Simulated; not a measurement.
## How an unstable SbP2 structure lowers its energy

Method: DFT PBE, scalar-relativistic, plane waves, PAW. Settings: cutoff 420 eV, Γ-centred meshes no coarser than 0.19 Å⁻¹ for metals and 0.3 Å⁻¹ for insulators (2π included), Gaussian smearing.

The start was the AlB2 type (P6/mmm, No. 191), relaxed within its symmetry. A cell of 6 atoms (2 times the primitive one) was then disturbed at random, relaxed without symmetry and relaxed once more on a fine mesh. For metals, differences of a few meV/atom aren't resolved. Spin–orbit coupling is left out.

Before:

```cif
data_structure
_symmetry_space_group_name_H-M 'P6/mmm'
_symmetry_Int_Tables_number 191
_cell_length_a 4.2691
_cell_length_b 4.2691
_cell_length_c 3.6907
_cell_angle_alpha 90.000
_cell_angle_beta 90.000
_cell_angle_gamma 120.000
_cell_volume 58.25
loop_
_atom_site_label
_atom_site_type_symbol
_atom_site_symmetry_multiplicity
_atom_site_Wyckoff_symbol
_atom_site_fract_x
_atom_site_fract_y
_atom_site_fract_z
_atom_site_occupancy
Sb1 Sb 1 a 0.00000 0.00000 0.00000 1
P1 P 2 d 0.33333 0.66667 0.50000 1
```

After:

```
Sb P
1.0
     4.77441    0.00000    0.00000
     0.00000    4.13914    0.00000
    -1.93619    0.00000    6.93852
Sb P
2 4
Cartesian
  2.9290 3.1044 4.5110
  -0.0908 1.0348 2.4275
  0.0082 1.0348 6.5571
  1.6318 3.1044 2.2018
  2.8301 3.1044 0.3814
  1.2065 1.0348 4.7367
```

Task: Is this a distortion of the same structure or a reconstruction, and what lowers the energy?

Result: A reconstruction, from P6/mmm (No. 191) to P2_1/m (No. 11). Each Sb has on average 6 Sb contacts in place of 8, shorter on average (4.12 → 3.92 Å); P–Sb bonds form, at 2.65 Å where the closest pair was 3.08 Å apart; P–P bonds form, at 2.18 Å where the closest pair was 2.46 Å apart.

Task: What does it gain?

Result: 352 meV/atom, with the volume going from 19.42 to 22.85 Å³/atom. Against the elements the energy goes from 0.54 to 0.18 eV/atom, so the compound stays hypothetical.

Cost: 4 runs of about 32 core-minutes in all, on Arm Neoverse V1 (shared hosts).